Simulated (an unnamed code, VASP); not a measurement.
## CuO2 in VASP and in the unnamed code

```xyz
3
Lattice="0.0000 2.3781 2.3781 2.3781 0.0000 2.3781 2.3781 2.3781 0.0000" Properties=species:S:1:pos:R:3 pbc="T T T"
Cu    0.0000    0.0000    0.0000
O     1.1891    1.1891    1.1891
O     3.5672    3.5672    3.5672
```

Alike in both runs: functional PBEsol; k mesh 16 × 16 × 16; occupations gaussian, width 0.1 eV; no spin polarisation.

The unnamed code relaxed the structure, and its values are those at the end. VASP's run is a single point on that final structure, the one shown.

```csv
,VASP,unnamed code
version,VASP 6.6.1,unnamed code
potentials or method,"VASP PAW PBE potentials, release 64 (Cu, O)","scalar-relativistic, plane waves, PAW"
plane-wave cutoff (eV),520,420
valence electrons in the cell,23,31
```

|  | VASP | unnamed code | unnamed code less VASP |
| --- | --- | --- | --- |
| gap on the k mesh at the Fermi level (eV) | none | none | - |
| pressure (GPa) | 0.5 | 0.0 | -0.55 |

A gap of «none» marks a metal or a gap that the smearing closes. The functional is the same, so the differences come from potentials, cutoffs and numerics. The two sets of potentials don't hold the same shells in valence.

Caveats: the PAW data sets were made with another functional, which shifts forces and pressure a little (VASP); an odd number of electrons without spin polarisation forces a metal; a magnetic or distorted state may lie lower; the run has no spin polarisation; semilocal functionals often make such compounds metallic where correlation or magnetic order opens a gap, which also shifts bond lengths.

Run times:

|  | VASP | unnamed code |
| --- | --- | --- |
| wall time | not given | 18 s |
| run on | 1 core | 1 thread |
| processor | Intel Xeon 6975P-C (Granite Rapids) | Intel Xeon Platinum 8488C (Sapphire Rapids) |
| launch command | `mpirun -np 1 vasp_std > vasp.out` | `dft run input.yaml --threads 1 --pin off --max-ram 2560MiB --backend cpu --events-out ev --progress --plain --runs-dir out` |

Each time is that of a single run on a shared host, so it is rough. The unnamed code's time covers its whole relaxation, of 6 steps. The unnamed code was a development build. These times show the scale of the cost.
